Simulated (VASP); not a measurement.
The system is Lu2Se3.

```
Lu Se
1.0
     4.05058    0.00000    0.00000
    -2.02529    3.50791    0.00000
     0.00000    0.00000   10.60520
Lu Se
2 3
Direct
  0.66667 0.33333 0.17519
  0.33333 0.66667 0.82481
  0.66667 0.33333 0.69599
  0.33333 0.66667 0.30401
  0.00000 0.00000 0.00000
```

The cell was built by a generator and needn't be a form met in nature.

Base run:

- Program: VASP 6.6.1
- Functional: revPBE
- Potentials or basis: VASP PAW PBE potentials, release 64 (Lu, Se)
- Cutoff: 520 eV
- k mesh: 6 × 6 × 3
- Occupations: fermi-dirac, width 0.05 eV
- Spin: no spin polarisation

Its results: band gap on the k mesh 1.99 eV, indirect (least direct gap 2.63 eV); pressure 1.5 GPa; largest force 0.152 eV/Å.

Problem. After a change of settings the same cell gave: band gap on the k mesh 1.85 eV, indirect (least direct gap 2.44 eV); pressure -2.2 GPa; largest force 0.232 eV/Å. Which change was it?
A. functional from revPBE to PW91
B. functional from revPBE to PBE
C. functional from revPBE to LDA
D. functional from revPBE to PBEsol

Solution. D.

PBEsol binds more tightly than revPBE, so the same cell stands under less pressure.

Caveats: the PAW data sets were made with another functional, which shifts forces and pressure a little; spin-orbit coupling is left out, which moves the levels of the heavy elements; this functional lacks dispersion, which binds the layers, so the pressure and a relaxed spacing across them are unreliable.

Not every run made on this cell is shown here.

Time and hardware: 10 timed runs behind this (inputs of 5 atoms) took 8.9 to 33 min of wall time each (median 9.6 min), on one MPI rank of Intel Xeon Platinum 8488C (Sapphire Rapids). Among them: PBE band structure, 8.9 min; PW91 band structure, 9.3 min; LDA band structure, 9.4 min; revPBE band structure, 9.5 min; PBEsol band structure, 9.7 min. The times give a sense of scale, and aren't a controlled comparison. The hosts were shared with other jobs, which can slow a run.
